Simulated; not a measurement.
ZnS: reading a single point

```
Zn S
1.0
     0.00000    2.55402    2.55402
     2.55402    0.00000    2.55402
     2.55402    2.55402    0.00000
Zn S
1 1
Direct
  0.00000 0.00000 0.00000
  0.25000 0.25000 0.25000
```

Single point with a composed functional ({preset: r2scan0, exx: 0.313}), no spin polarisation. Cutoff 500 eV, PAW datasets, 8×8×8 Γ-centred k mesh, fermi-dirac filling (width 0.0504 eV).

What does the stress say?

The pressure is 18.8 GPa (compression positive), so with the atoms held at these fractions the cell would first expand.

What is the band gap?

The gap is 5.25 eV, indirect (the least direct gap found is 5.65 eV).

Which element gives electrons and which takes them?

Bader charges in e: Zn +0.99, S -0.99. In the mean Zn gives up most and S takes most.

Describe some of the short contacts.

Zn–S at 2.21 Å: least valence density 0.59 e/Å³ and ELF 0.34 there. These are pseudo-fields; inside the PAW spheres they differ from the all-electron ones.

Origin: a known structure type with other elements, at an estimated volume, so it need not be a known compound. Caveats: the exchange threshold is loose for a stress; the SCF threshold is loose for a stress; atoms or cell far from equilibrium.

Cost: the run behind this (2 atoms in its input) took 3.3 min of wall time on 2 threads of Intel Xeon Platinum 8259CL (Skylake/Cascade Lake), with a peak memory of 2.8 GiB. The command was `dft run input.yaml --threads 2 --pin off --max-ram 5120MiB --backend cpu --events-out ev --progress --plain --runs-dir out`. The host was shared, so the time is rough. The program was a development build.
